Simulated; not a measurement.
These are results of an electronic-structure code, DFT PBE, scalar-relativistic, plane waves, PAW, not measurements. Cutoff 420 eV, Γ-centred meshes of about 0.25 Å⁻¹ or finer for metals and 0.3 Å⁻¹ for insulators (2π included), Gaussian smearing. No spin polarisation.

Temperature and zero-point effects are left out.

Two forms of Sb₂TeO₅ were relaxed alike.

A.

```cif
data_structure
_symmetry_space_group_name_H-M 'P1'
_symmetry_Int_Tables_number 1
_cell_length_a 4.0734
_cell_length_b 6.0674
_cell_length_c 6.4433
_cell_angle_alpha 110.595
_cell_angle_beta 107.838
_cell_angle_gamma 95.377
_cell_volume 138.23
loop_
_atom_site_label
_atom_site_type_symbol
_atom_site_symmetry_multiplicity
_atom_site_Wyckoff_symbol
_atom_site_fract_x
_atom_site_fract_y
_atom_site_fract_z
_atom_site_occupancy
Sb1 Sb 1 a 0.69103 0.42166 0.07823 1
Sb2 Sb 1 a 0.04080 0.92588 0.00666 1
Te1 Te 1 a 0.08303 0.16455 0.59069 1
O1 O 1 a 0.13275 0.28837 0.14109 1
O2 O 1 a 0.55227 0.98999 0.02769 1
O3 O 1 a 0.20912 0.93266 0.34364 1
O4 O 1 a 0.87662 0.92066 0.67218 1
O5 O 1 a 0.91436 0.57375 0.88362 1
```

B.

```cif
data_structure
_symmetry_space_group_name_H-M 'Fmm2'
_symmetry_Int_Tables_number 42
_cell_length_a 5.4878
_cell_length_b 17.6431
_cell_length_c 6.1713
_cell_angle_alpha 90.000
_cell_angle_beta 90.000
_cell_angle_gamma 90.000
_cell_volume 597.52
loop_
_atom_site_label
_atom_site_type_symbol
_atom_site_symmetry_multiplicity
_atom_site_Wyckoff_symbol
_atom_site_fract_x
_atom_site_fract_y
_atom_site_fract_z
_atom_site_occupancy
Sb1 Sb 8 c 0.00000 0.18251 0.12798 1
Te1 Te 4 a 0.50000 0.00000 0.90777 1
O1 O 4 a 0.50000 0.00000 0.20803 1
O2 O 8 c 0.00000 0.38398 0.90699 1
O3 O 8 b 0.25000 0.25000 0.26610 1
```

**Question.** Which form is favoured at zero pressure, and by what margin per atom?

**Answer.** A is lower, by 27 meV/atom. A has space group P1 (No. 1), 17.3 Å³/atom and a gap of 1.11 eV on its mesh; B has space group Fmm2 (No. 42), 18.7 Å³/atom and a gap of 0.35 eV. Counting O atoms around Sb and Te (those within 1.25 times the shortest such distance or 1.15 times the sum of covalent radii; a plus sign parts nearer from farther groups; a slash parts the counts of unlike sites), A has Sb 2+2/6, Te 2 and B has Sb 3, Te 1+2. Both come from trial cells of a structure search, whose lowest cell (Cmcm, 21.9 Å³/atom) lies 118 meV/atom below the lower of the two.

Weakly bound directions are ill-defined at this level, which has no dispersion term (Fmm2), and this can change margins and order among such cells. Spin–orbit coupling, which can matter for Sb and Te, is left out. Kohn–Sham gaps at this level usually fall short of measured ones. The missing spin–orbit coupling can work the other way here. Small gaps are read on the mesh alone, and bands can cross between its points. Cells relaxed within their symmetry can be saddle points. Some types were kept out of the candidates beforehand, so the set may lack a known form.

Cost: 3 of the runs behind this (PBE cell relaxation; inputs of 8 to 16 atoms) needed 2.6 to 15 min of wall time each, on one thread of Intel Xeon 6975P-C (Granite Rapids). Launch command: `dft run input.yaml --threads 1 --pin off --max-ram 2560MiB --backend cpu --events-out ev --progress --plain --runs-dir out`. The hosts were shared with other jobs. The program was a development build.
